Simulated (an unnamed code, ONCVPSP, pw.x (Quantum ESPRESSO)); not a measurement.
# Equation-of-state test of one ONCV potential (Co (Z = 27))

ONCVPSP 4.0.1.1 (patched build) input, shortened (lines: element, Z, core and valence counts, functional; n l f; lmax; l rc ep ncon nbas qcut; lloc lpopt rc5 dvloc0; l nproj debl; icmod fcfact rcfact), LDA (Perdew-Wang 92), scalar-relativistic:

```
  Co 27.00    5    2  -001012      upf
    1    0    2.00
    2    0    2.00
    2    1    6.00
    3    0    2.00
    3    1    6.00
    3    2    7.00
    4    0    2.00
    2
    0    1.90    0.00    3    7    2.70
    1    1.90    0.07    4    8    4.70
    2    1.20    0.00    4    9   11.80
    4    3    1.15    2.00
    0    2    3.30
    1    1    0.80
    2    3    2.90
    1    0.50    0.00
```

Crystal test: bcc Co in pw.x 7.5, no spin, 17³ k-points, Fermi–Dirac smearing 0.01 Ry, cutoffs 155/620 Ry. The reference is all-electron LAPW (unnamed code) with the same functional, mesh and smearing; V0 and B0 come from Birch–Murnaghan fits to the pressures at five volumes. Errors are pseudo minus all-electron; Δ is the rms difference of the E(V) curves that follow from these fits, minima aligned, over ±6 % about the mean V0. Mesh and smearing are coarse, so the numbers serve the comparison and aren't converged zero-temperature values; the lattice is a test structure that the element need not adopt. Spin polarisation and strong correlation are left out, which matters for this element.

| V (Å³/atom) | P all-electron (GPa) | P pseudo (GPa) |
| --- | --- | --- |
| 9.361 | 16.39 | 10.09 |
| 9.608 | 7.45 | 1.62 |
| 9.854 | -0.30 | -5.70 |
| 10.100 | -7.01 | -12.04 |
| 10.347 | -12.83 | -17.51 |

All-electron: a0 = 2.700 Å (V0 = 9.84 Å³/atom), B0 = 289.6 GPa.

Pseudopotential: mean pressure error (GPa): -5.45; a0 (Å): 2.683; a0 error (%): -0.63; B0 error (%): +3.3; Δ (meV/atom): 11.9. This is a poor potential for the solid.

Question: At the middle volume, how do free energy and pressure move when the wave cutoff is lowered (ecutrho kept at four times it)?

Answer:

| cutoff (Ry) | shift of F (meV/atom) | shift of P (GPa) |
| --- | --- | --- |
| 70 | +20943.0 | -1070.57 |
| 93 | +3366.0 | -318.65 |
| 124 | +70.7 | -16.41 |

The run at the middle volume (165 k-points, 7 iterations) took about 46 s on one core of a shared host (Neoverse-V2, 96 threads, 742 GiB, load 91).
